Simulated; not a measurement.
# AgI: a single-point run

The task is a single-point run on AgI. The structure is shown as the input types it.

Program: an electronic-structure code. Level of theory: density functional or hybrid calculation with the settings of its input, plane waves (as first typed). These are calculated values, not measurements.

3 further runs of the same task are left out: 1 for a known fault of the program, 2 that didn't finish.

## Step 1: The starting structure

The structure is cubic, space group F-43m (No. 216). Conventional cell: a = 6.577 Å, b = 6.577 Å, c = 6.577 Å, α = 90.00°, β = 90.00°, γ = 90.00°. Ag (site symmetry -43m) has 4 I at 2.85 Å as nearest neighbours. Around I (site symmetry -43m) lie 4 Ag at 2.85 Å.

As a file:

```
Ag I
1.0
     0.00000    3.28857    3.28857
     3.28857    0.00000    3.28857
     3.28857    3.28857    0.00000
Ag I
1 1
Cartesian
  0.0000 0.0000 0.0000
  1.6443 1.6443 1.6443
```

## Step 2: Input and run

input.yaml reads:

```yaml
crystal:
  lattice:
    - [0.0, 3.288574921, 3.288574921]
    - [3.288574921, 0.0, 3.288574921]
    - [3.288574921, 3.288574921, 0.0]
  atoms:
    - { symbol: Ag, position: [0.0, 0.0, 0.0] }
    - { symbol: I, position: [0.25, 0.25, 0.25] }
kpoints:
  mp_grid: { grid: [4, 4, 4] }
hamiltonian:
  xc: pbe
scf:
  occupations: { method: gaussian, width: 1.5 }
  n_extra_bands: 4
output:
  forces: true
  stress: true
  eigenvalues: true
```

On the command line:

```console
> dft run input.yaml --threads 4 --pin off --max-ram 3686MiB --backend cpu --events-out ev --progress --plain --runs-dir out
```

**Question.** How will this run end, and is anything wrong with its input?

The run converged and reported no error. Convergence says nothing about whether the input makes sense.

In the input, scf.occupations.method is gaussian; scf.occupations.width is 1.5. The width is far wider than usual, so occupations near the Fermi level are blurred and the entropy term grows.

To check: delete scf.occupations.width (the default then holds) and set scf.occupations.method to fixed.

Cost: of two timed runs behind this (inputs of 2 atoms), the shorter took 1.9 s of wall time and the longer 2.4 s, on 4 threads (processor not recorded). Among them: PBE single point, 2.4 s. The program was a development build.
